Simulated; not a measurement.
**Ir, dhcp: geometry optimisation**

Level of theory: DFT, PBEsol, plane waves (420 eV) with PAW, scalar-relativistic. (PAW data from PBE, frozen cores regenerated.)

k-point mesh 13×13×4, Fermi-Dirac smearing 0.1 eV, no spin polarisation. Cell and atoms relax.

Starting structure:

```
CELL_PARAMETERS angstrom
2.71486 0.00000 0.00000
-1.35743 2.35114 0.00000
0.00000 0.00000 8.86674
ATOMIC_POSITIONS crystal
Ir 0.00000 0.00000 0.00000
Ir 0.00000 0.00000 0.50000
Ir 0.33333 0.66667 0.25000
Ir 0.66667 0.33333 0.75000
```

What cell does the relaxation end in?

P6_3/mmc with a = 2.711 Å, c = 8.856 Å (c/a = 3.267); 14.09 Å³ per atom against 14.15 at the start (-0.4 %).

How much energy does the relaxation gain?

0.3 meV per atom.

Path of the relaxation (the plane waves are chosen anew near the end, which can shift the energy a little):

| step | E − E(final) (meV/atom) | V (Å³/atom) | P (GPa) | max force (eV/Å) |
| --- | --- | --- | --- | --- |
| 0 | 0.31 | 14.149 | -1.63 | 0.000 |
| 1 | -0.03 | 14.090 | -0.03 | 0.000 |
| 2 | 0.00 | 14.090 | -0.02 | 0.000 |

Time and hardware: the PBEsol relaxation behind this (4 atoms in its input) took 11 s on 2 threads (processor not recorded). The program was a development build.
